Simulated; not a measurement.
Runs of the program on Te2Os. Symmetry: Fm-3m, No. 225, cubic system. The conventional cell has a = 6.711 Å, b = 6.711 Å, c = 6.711 Å, α = 90.00°, β = 90.00°, γ = 90.00°. Around Os (site symmetry m-3m) lie 8 Te at 2.91 Å. Around Te (site symmetry -43m) lie 4 Os at 2.91 Å. The cell comes from a database or a generator and needn't be the stable form of this composition.

| task | level | cell | points for each segment of the path | target pressure (GPa) | gap on the mesh (eV) | pressure (GPa) |
| --- | --- | --- | --- | --- | --- | --- |
| band structure | PBEsol | as given | 14 | - | none | -11.8 |
| relaxation of cell and atoms | LDA | relaxed to 30 GPa | - | 30 | none | 30.0 |
| band structure | RPBE | as given | 14 | - | none | -5.9 |
| band structure | BLYP | as given | 14 | - | none | -1.0 |
| band structure | revPBE | as given | 14 | - | none | (a) |

Alike in all rows: potentials or basis built-in PAW; no spin polarisation; k mesh 7 × 7 × 7; cutoff (eV) 420; smearing fermi-dirac 0.05 eV.

Question: Fill in the values left out.

Answer: (a) -6.4.

Caveats: the PAW data sets come from PBE, with cores solved anew for the run's functional, which leaves a small shift of forces and pressure; spin-orbit coupling is left out, which moves the levels of the heavy elements (some runs); the plane-wave basis is chosen anew once the cell has moved, so the energies of steps on either side of that aren't comparable (some runs).

A k mesh can miss the band edges, and the runs leave out spin-orbit coupling on Os, Te.

A gap of «none» marks a metal or a gap under the smearing width.

Wall times with 3 atoms in the input: PBEsol band structure, 5 s; revPBE band structure, 5 s; RPBE band structure, 5.1 s; BLYP band structure, 7.7 s; LDA cell relaxation, 9.2 s. They ran on 2 threads of Arm Neoverse V1. Launch command: `dft run input.yaml --threads 2 --pin off --max-ram 5632MiB --backend cpu --events-out ev --progress --plain --runs-dir out`. This isn't a like-for-like benchmark. The hosts were shared with other jobs. The program was a development build.
